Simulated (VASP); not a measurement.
Zn2SnN2:

```
Zn Sn N
1.0
    -2.97966    2.97966    4.00265
     2.97966   -2.97966    4.00265
     2.97966    2.97966   -4.00265
Zn Sn N
4 2 4
Direct
  0.87200 0.37200 0.24400
  0.37200 0.12800 0.50000
  0.12800 0.62800 0.75600
  0.62800 0.87200 0.50000
  0.25000 0.25000 0.00000
  0.75000 0.75000 0.00000
  0.33300 0.83300 0.16600
  0.83300 0.66700 0.50000
  0.66700 0.16700 0.83400
  0.16700 0.33300 0.50000
```

The cell was built by a generator and needn't be a form met in nature.

| Quantity | Value |
| --- | --- |
| Program | VASP 6.6.1 |
| Task | relaxation of cell and atoms |
| Functional | PBE |
| Potentials or basis | VASP PAW PBE potentials, release 64 (Zn, Sn_d, N) |
| Cutoff | 520 eV |
| k mesh | 3 × 3 × 3 |
| Occupations | gaussian, width 0.15 eV |
| Spin | no spin polarisation |

At the start: pressure 38.6 GPa; volume 14.21 Å³/atom.

Problem. How do energy, volume and symmetry change on relaxing?

Solution. Over 20 steps the energy falls by 544.8 meV/atom and the volume is 15.50 Å³/atom (+9.1 %); space group I4/mcm (No. 140, to 0.05 Å).

Step by step:
```
step  energy change (eV)  largest force (eV/Å)  pressure (GPa)  volume (Å³)
   1              0.0000                3.4066           38.57       142.15
   2              0.4111                2.2745          -14.46       221.11
   3             -2.3105                3.3251            1.34       172.68
   4             -4.0581                1.5447          -10.03       186.96
   5             -4.4557                1.1815           -8.70       184.18
   6             -4.8408                0.3555           -6.52       179.86
   7             -4.8886                0.8413           -5.96       177.78
   8             -5.1373                0.8683            0.30       165.91
   9             -5.1419                0.6870           -0.48       167.54
  10             -5.2748                0.1832            0.11       163.67
  11             -5.3289                0.4078            0.50       161.04
  12             -5.3371                0.9243            1.58       155.78
  13             -5.3502                0.7097            1.55       157.94
  14             -5.4173                0.3723           -0.37       156.75
  15             -5.4342                0.2300           -1.17       154.31
  16             -5.4446                0.1439           -0.28       155.19
  17             -5.4445                0.1834           -0.62       155.48
  18             -5.4448                0.1682           -0.67       155.37
  19             -5.4448                0.1611           -0.29       155.31
  20             -5.4476                0.0701            0.40       155.03
```

Final structure:
```
CELL_PARAMETERS angstrom
-3.32157 3.32157 3.51296
3.32157 -3.32157 3.51296
3.32157 3.32157 -3.51296
ATOMIC_POSITIONS crystal
Zn 0.86003 0.36003 0.22005
Zn 0.36003 0.13997 0.50000
Zn 0.13997 0.63997 0.77995
Zn 0.63997 0.86003 0.50000
Sn 0.25000 0.25000 0.00000
Sn 0.75000 0.75000 0.00000
N 0.34094 0.84094 0.18187
N 0.84094 0.65906 0.50000
N 0.65906 0.15906 0.81813
N 0.15906 0.34094 0.50000
```

Caveat: the k mesh is coarse (spacing up to 0.50 Å⁻¹), so the values aren't converged.

Run time: the PBE cell relaxation behind this (10 atoms in its input) needed 3.6 min of wall time on one MPI rank of Intel Xeon 6975P-C (Granite Rapids). The command was `mpirun -np 1 vasp_std > vasp.out`. The host was shared with other jobs.
